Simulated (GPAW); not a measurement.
# CoO (P-6m2) in GPAW: further runs, part 2 of 3

GPAW 26.7.0.

## (3) Relaxation of cell and atoms, LDA, collinear spin, ferromagnetic start

run.py reads:

```python
from ase import Atoms
from ase.filters import FrechetCellFilter
from ase.io import write
from ase.optimize import BFGS
from gpaw import GPAW, PW

atoms = Atoms(['Co', 'O'],
              cell=[[2.8284514434, 0.0, 0.0],
                    [-1.4142257217, 2.4495108034, 0.0],
                    [0.0, 0.0, 2.72172]],
              scaled_positions=[[0.0, 0.0, 0.5],
                                [0.6666666667, 0.3333333333, 0.0]],
              pbc=True)
atoms.set_initial_magnetic_moments([2.0, 0.0])

calc = GPAW(mode=PW(800),
            xc='LDA',
            kpts={'size': (8, 8, 7), 'gamma': True},
            occupations={'name': 'fermi-dirac', 'width': 0.05},
            nbands=17,
            convergence={'density': 1e-05, 'forces': 0.0001},
            maxiter=150,
            txt='gpaw.txt')
atoms.calc = calc
opt = BFGS(FrechetCellFilter(atoms), trajectory='relax.traj', logfile='-')
done = opt.run(fmax=0.02, steps=60)
calc.write('gs.gpw')
write('result.traj', atoms)
print('Converged:', done)
print('Cell:', atoms.cell.cellpar().round(4))
print('Volume:', round(atoms.get_volume(), 4))
print(atoms.get_scaled_positions().round(5))
```

Potentials or basis: the program's PAW data sets (release 1.2.1) made for this functional, pw.

Command:

```console
$ OMP_NUM_THREADS=1 python run.py
```

gpaw.txt:

```text
__  _  _
 | _ |_)|_||  |
 |__||  | ||/\| - 26.7.0

Input parameters:
  mode=PW(ecut=800.0),
  convergence={'density': 1e-05, 'forces': 0.0001},
  kpts=MonkhorstPack(size=(8, 8, 7), gamma=True),
  maxiter=150,
  nbands=17,
  occupations=Occupations(name='fermi-dirac', width=0.05),
  xc=XC(name='LDA')

Diagonalizing LCAO Hamiltonian
Converting LCAO to pw mode

       Co

           O

Atoms  # Å, Bohr magnetons
|   | symbol |        x |        y |        z |    initial magnetic moments |
|---|--------|----------|----------|----------|-----------------------------|
| 0 |     Co | 0.000000 | 0.000000 | 1.360860 | ( 0.0000,  0.0000,  2.0000) |
| 1 |      O | 1.414226 | 0.816504 | 0.000000 | ( 0.0000,  0.0000,  0.0000) |

Unit cell  # Å
| periodic |         x |        y |        z |  lengths |     angles |
|----------|-----------|----------|----------|----------|------------|
|      yes |  2.828451 | 0.000000 | 0.000000 | 2.828451 |  90.000000 |
|      yes | -1.414226 | 2.449511 | 0.000000 | 2.828451 |  90.000000 |
|      yes |  0.000000 | 0.000000 | 2.721720 | 2.721720 | 120.000000 |

Number of symmetries: 12
Symmetry operations  # r_c * U_cc + t_c -> r_c
|    | kind |            matrix            |
|----|------|------------------------------|
|  0 |  σ   |  1, 1, 0,  0,-1, 0,  0, 0, 1 |
|  1 |  C2  |  1, 1, 0,  0,-1, 0,  0, 0,-1 |
|  2 |  E   |  1, 0, 0,  0, 1, 0,  0, 0, 1 |
|  3 |  σ   |  1, 0, 0,  0, 1, 0,  0, 0,-1 |
|  4 |  C3  |  0, 1, 0, -1,-1, 0,  0, 0, 1 |
|  5 |  S3  |  0, 1, 0, -1,-1, 0,  0, 0,-1 |
|  6 |  σ   |  0,-1, 0, -1, 0, 0,  0, 0, 1 |
|  7 |  C2  |  0,-1, 0, -1, 0, 0,  0, 0,-1 |
|  8 |  σ   | -1, 0, 0,  1, 1, 0,  0, 0, 1 |
[... 205 lines left out ...]
Stress tensor  # eV/Ang^3
|        x |        y |        z |
|----------|----------|----------|
| 0.099464 | 0.000000 | 0.000000 |
| 0.000000 | 0.099464 | 0.000000 |
| 0.000000 | 0.000000 | 0.115582 |

Forces  # eV/Ang
|        x |        y |       z |
|----------|----------|---------|
|  0.00000 | -0.00000 | 0.00000 |  # Co   0
| -0.00000 |  0.00000 | 0.00000 |  # O    1

Interpolating wave functions to new cell

       Co

           O

Atoms  # Å, Bohr magnetons
|   | symbol |        x |         y |        z |    initial magnetic moments |
|---|--------|----------|-----------|----------|-----------------------------|
| 0 |     Co | 0.000000 | -0.000000 | 1.350308 | ( 0.0000,  0.0000,  2.4949) |
| 1 |      O | 1.404784 |  0.811052 | 0.000000 | ( 0.0000,  0.0000,  0.3271) |

Unit cell  # Å
| periodic |         x |         y |        z |  lengths |     angles |
|----------|-----------|-----------|----------|----------|------------|
|      yes |  2.809568 | -0.000000 | 0.000000 | 2.809568 |  90.000000 |
|      yes | -1.404784 |  2.433157 | 0.000000 | 2.809568 |  90.000000 |
|      yes |  0.000000 |  0.000000 | 2.700616 | 2.700616 | 120.000000 |

Number of symmetries: 12
Symmetry operations  # r_c * U_cc + t_c -> r_c
|    | kind |            matrix            |
|----|------|------------------------------|
|  0 |  σ   |  1, 1, 0,  0,-1, 0,  0, 0, 1 |
|  1 |  C2  |  1, 1, 0,  0,-1, 0,  0, 0,-1 |
|  2 |  E   |  1, 0, 0,  0, 1, 0,  0, 0, 1 |
|  3 |  σ   |  1, 0, 0,  0, 1, 0,  0, 0,-1 |
|  4 |  C3  |  0, 1, 0, -1,-1, 0,  0, 0, 1 |
|  5 |  S3  |  0, 1, 0, -1,-1, 0,  0, 0,-1 |
|  6 |  σ   |  0,-1, 0, -1, 0, 0,  0, 0, 1 |
|  7 |  C2  |  0,-1, 0, -1, 0, 0,  0, 0,-1 |
|  8 |  σ   | -1, 0, 0,  1, 1, 0,  0, 0, 1 |
[... 199 lines left out ...]
No gap
No difference between direct/indirect transitions

Stress tensor  # eV/Ang^3
|        x |         y |        z |
|----------|-----------|----------|
| 0.078197 | -0.000000 | 0.000000 |
| 0.000000 |  0.078197 | 0.000000 |
| 0.000000 |  0.000000 | 0.085859 |

Forces  # eV/Ang
|        x |       y |       z |
|----------|---------|---------|
| -0.00000 | 0.00000 | 0.00000 |  # Co   0
| -0.00000 | 0.00000 | 0.00000 |  # O    1
[... 5 lines left out ...]
           O

Atoms  # Å, Bohr magnetons
|   | symbol |        x |        y |         z |    initial magnetic moments |
|---|--------|----------|----------|-----------|-----------------------------|
| 0 |     Co | 0.000000 | 0.000000 |  1.319688 | ( 0.0000,  0.0000,  2.4928) |
| 1 |      O | 1.375745 | 0.794287 | -0.000000 | ( 0.0000,  0.0000,  0.3301) |

Unit cell  # Å
| periodic |         x |        y |        z |  lengths |     angles |
|----------|-----------|----------|----------|----------|------------|
|      yes |  2.751491 | 0.000000 | 0.000000 | 2.751491 |  90.000000 |
|      yes | -1.375745 | 2.382861 | 0.000000 | 2.751491 |  90.000000 |
|      yes |  0.000000 | 0.000000 | 2.639375 | 2.639375 | 120.000000 |

Number of symmetries: 12
Symmetry operations  # r_c * U_cc + t_c -> r_c
|    | kind |            matrix            |
|----|------|------------------------------|
|  0 |  σ   |  1, 1, 0,  0,-1, 0,  0, 0, 1 |
|  1 |  C2  |  1, 1, 0,  0,-1, 0,  0, 0,-1 |
|  2 |  E   |  1, 0, 0,  0, 1, 0,  0, 0, 1 |
|  3 |  σ   |  1, 0, 0,  0, 1, 0,  0, 0,-1 |
|  4 |  C3  |  0, 1, 0, -1,-1, 0,  0, 0, 1 |
|  5 |  S3  |  0, 1, 0, -1,-1, 0,  0, 0,-1 |
|  6 |  σ   |  0,-1, 0, -1, 0, 0,  0, 0, 1 |
|  7 |  C2  |  0,-1, 0, -1, 0, 0,  0, 0,-1 |
|  8 |  σ   | -1, 0, 0,  1, 1, 0,  0, 0, 1 |
[... 200 lines left out ...]
No gap
No difference between direct/indirect transitions

Stress tensor  # eV/Ang^3
|         x |         y |         z |
|-----------|-----------|-----------|
| -0.001552 |  0.000000 |  0.000000 |
| -0.000000 | -0.001552 |  0.000000 |
|  0.000000 |  0.000000 | -0.021713 |

Forces  # eV/Ang
|        x |        y |       z |
|----------|----------|---------|
|  0.00000 |  0.00000 | 0.00000 |  # Co   0
| -0.00000 | -0.00000 | 0.00000 |  # O    1

Interpolating wave functions to new cell

       Co

           O

Atoms  # Å, Bohr magnetons
|   | symbol |        x |        y |         z |    initial magnetic moments |
|---|--------|----------|----------|-----------|-----------------------------|
| 0 |     Co | 0.000000 | 0.000000 |  1.323317 | ( 0.0000,  0.0000,  2.4641) |
| 1 |      O | 1.377784 | 0.795464 | -0.000000 | ( 0.0000,  0.0000,  0.3343) |

Unit cell  # Å
| periodic |         x |         y |         z |  lengths |     angles |
|----------|-----------|-----------|-----------|----------|------------|
|      yes |  2.755567 | -0.000000 | -0.000000 | 2.755567 |  90.000000 |
|      yes | -1.377784 |  2.386391 |  0.000000 | 2.755567 |  90.000000 |
|      yes |  0.000000 |  0.000000 |  2.646635 | 2.646635 | 120.000000 |
[... 212 lines left out ...]
No gap
No difference between direct/indirect transitions

Stress tensor  # eV/Ang^3
|         x |         y |         z |
|-----------|-----------|-----------|
|  0.005969 | -0.000000 |  0.000000 |
| -0.000000 |  0.005969 |  0.000000 |
|  0.000000 |  0.000000 | -0.010035 |

Forces  # eV/Ang
|       x |       y |       z |
|---------|---------|---------|
| 0.00000 | 0.00000 | 0.00000 |  # Co   0
| 0.00000 | 0.00000 | 0.00000 |  # O    1

Interpolating wave functions to new cell

       Co
[... 226 lines left out ...]
No gap
No difference between direct/indirect transitions

Stress tensor  # eV/Ang^3
|         x |        y |         z |
|-----------|----------|-----------|
|  0.006565 | 0.000000 |  0.000000 |
| -0.000000 | 0.006565 |  0.000000 |
|  0.000000 | 0.000000 | -0.007067 |

Forces  # eV/Ang
|        x |       y |       z |
|----------|---------|---------|
| -0.00000 | 0.00000 | 0.00000 |  # Co   0
|  0.00000 | 0.00000 | 0.00000 |  # O    1
[... 231 lines left out ...]
No gap
No difference between direct/indirect transitions

Stress tensor  # eV/Ang^3
|         x |        y |        z |
|-----------|----------|----------|
|  0.004576 | 0.000000 | 0.000000 |
| -0.000000 | 0.004576 | 0.000000 |
|  0.000000 | 0.000000 | 0.001677 |

Forces  # eV/Ang
|       x |        y |       z |
|---------|----------|---------|
| 0.00000 | -0.00000 | 0.00000 |  # Co   0
| 0.00000 |  0.00000 | 0.00000 |  # O    1

Interpolating wave functions to new cell

       Co
[... 237 lines left out ...]
Forces  # eV/Ang
|        x |       y |       z |
|----------|---------|---------|
| -0.00000 | 0.00000 | 0.00000 |  # Co   0
|  0.00000 | 0.00000 | 0.00000 |  # O    1

# Writing to gs.gpw (mode='')
```

Run time: 2.8 min. Hardware: 1 thread of Arm Neoverse V1, shared host; peak memory 0.27 GiB.

Results:

| Item | Value |
| --- | --- |
| Free energy | -16.2939 eV |
| Relaxed volume | 8.69 Å³/atom |
| Relaxed cell | a = 2.744 Å, b = 2.744 Å, c = 2.666 Å, α = 90.00°, β = 90.00°, γ = 120.00° |
| Space group after relaxing (to 0.05 Å) | P-6m2 (No. 187) |
| Energy gained by relaxing | 40.1 meV/atom |
| Ionic steps | 7 |
| Pressure after relaxing | -0.2 GPa |
| Band gap on the k mesh | none (metal or under the smearing width) |
| Net moment | 2.98 μB per cell |
| Site moments | Co +2.47; O +0.34 μB |

The path:
| step | energy change (eV) | largest force (eV/Å) | pressure (GPa) | volume (Å³) |
| --- | --- | --- | --- | --- |
| 1 | 0.0000 | 0.0000 | -16.80 | 18.86 |
| 2 | -0.0364 | 0.0000 | -12.94 | 18.46 |
| 3 | -0.0780 | 0.0000 | 1.33 | 17.30 |
| 4 | -0.0791 | 0.0000 | -0.10 | 17.40 |
| 5 | -0.0794 | 0.0000 | -0.32 | 17.42 |
| 6 | -0.0801 | 0.0000 | -0.58 | 17.41 |
| 7 | -0.0801 | 0.0000 | -0.25 | 17.38 |

Final structure:
```yaml
crystal:
  lattice:
    - [2.74371, 0.00000, 0.00000]
    - [-1.37185, 2.37612, 0.00000]
    - [0.00000, 0.00000, 2.66590]
  atoms:
    - { symbol: Co, position: [0.00000, 0.00000, 0.50000] }
    - { symbol: O, position: [0.66667, 0.33333, 0.00000] }
```

Levels at points of the mesh, in eV from the Fermi level:
Spin up:
```
           k point  band 7  band 8  band 9  band 10  band 11  band 12
(0.00, 0.00, 0.00)   -2.68   -0.96   -0.96     1.05    14.71    16.68
(0.50, 0.50, 0.00)   -1.99   -1.94   -0.42     5.75     9.27    15.06
```
Spin down:
```
           k point  band 4  band 5  band 6  band 7  band 8  band 9
(0.00, 0.00, 0.00)   -3.49   -2.93    0.00    0.00    0.87    0.87
(0.50, 0.50, 0.00)   -3.75   -2.57   -0.22    0.31    0.42    1.66
```

Caveat: each step starts from the last one's moments, so a moment once lost doesn't come back; the real-space grid changes only in steps as the cell moves; a cell with one magnetic atom can't hold antiferromagnetic order, which such compounds often take; semilocal functionals often make such compounds metallic where correlation or magnetic order opens a gap, which also shifts bond lengths. With open d or f shells a metallic result of LDA can be an artefact of self-interaction; +U or a hybrid may open a gap.

## (4) Relaxation of cell and atoms, PBE, collinear spin, ferromagnetic start

run.py: that of step 3 with these lines changed.

```diff
@@ -16,3 +16,3 @@
 calc = GPAW(mode=PW(800),
-            xc='LDA',
+            xc='PBE',
             kpts={'size': (8, 8, 7), 'gamma': True},
```

Potentials or basis: GPAW PAW data sets (gpaw-data 1.2.1), pw.

Command:

```console
$ OMP_NUM_THREADS=1 python run.py
```

Run time: 61 s. Hardware: 1 thread of Arm Neoverse V2, shared host; peak memory 0.22 GiB.

Results (log left out):

- Free energy: -14.3711 eV
- Relaxed volume: 9.45 Å³/atom
- Relaxed cell: a = 2.831 Å, b = 2.831 Å, c = 2.725 Å, α = 90.00°, β = 90.00°, γ = 120.00°
- Space group after relaxing (to 0.05 Å): P-6m2 (No. 187)
- Energy gained by relaxing: 0.1 meV/atom
- Ionic steps: 3
- Pressure after relaxing: 0.0 GPa
- Band gap on the k mesh: none (metal or under the smearing width)
- Net moment: 3.00 μB per cell
- Site moments: Co +2.54; O +0.31 μB

Step by step:
```tsv
step	energy change (eV)	largest force (eV/Å)	pressure (GPa)	volume (Å³)
1	0.0000	0.0000	0.53	18.86
2	0.0000	0.0000	0.39	18.87
3	-0.0002	0.0000	0.00	18.91
```

Final structure:
```
Co O
1.0
     2.83054    0.00000    0.00000
    -1.41527    2.45132    0.00000
     0.00000    0.00000    2.72478
Co O
1 1
Cartesian
  0.0000 0.0000 1.3624
  1.4153 0.8171 0.0000
```

Levels at points of the mesh, in eV from the Fermi level:
Spin up:
```csv
k point,band 6,band 7,band 8,band 9,band 10,band 11,band 12,band 13
"(0.00, 0.00, 0.00)",-2.94,-2.94,-1.06,-1.06,0.55,14.54,15.97,15.97
"(0.50, 0.50, 0.00)",-3.08,-2.11,-2.09,-0.68,5.43,8.53,14.73,16.90
```
Spin down:
| k point | band 2 | band 3 | band 4 | band 5 | band 6 | band 7 | band 8 | band 9 | band 10 | band 11 |
| --- | --- | --- | --- | --- | --- | --- | --- | --- | --- | --- |
| (0.00, 0.00, 0.00) | -3.77 | -3.77 | -3.11 | -2.70 | 0.28 | 0.28 | 0.79 | 0.79 | 1.16 | 14.97 |
| (0.50, 0.50, 0.00) | -7.65 | -3.94 | -3.44 | -2.31 | 0.09 | 0.14 | 0.36 | 1.67 | 5.85 | 9.42 |

Caveat: each step starts from the last one's moments, so a moment once lost doesn't come back; the real-space grid changes only in steps as the cell moves; a cell with one magnetic atom can't hold antiferromagnetic order, which such compounds often take; semilocal functionals often make such compounds metallic where correlation or magnetic order opens a gap, which also shifts bond lengths. With open d or f shells a metallic result of PBE can be an artefact of self-interaction; +U or a hybrid may open a gap.

(Part 2 of 3 ends here.)
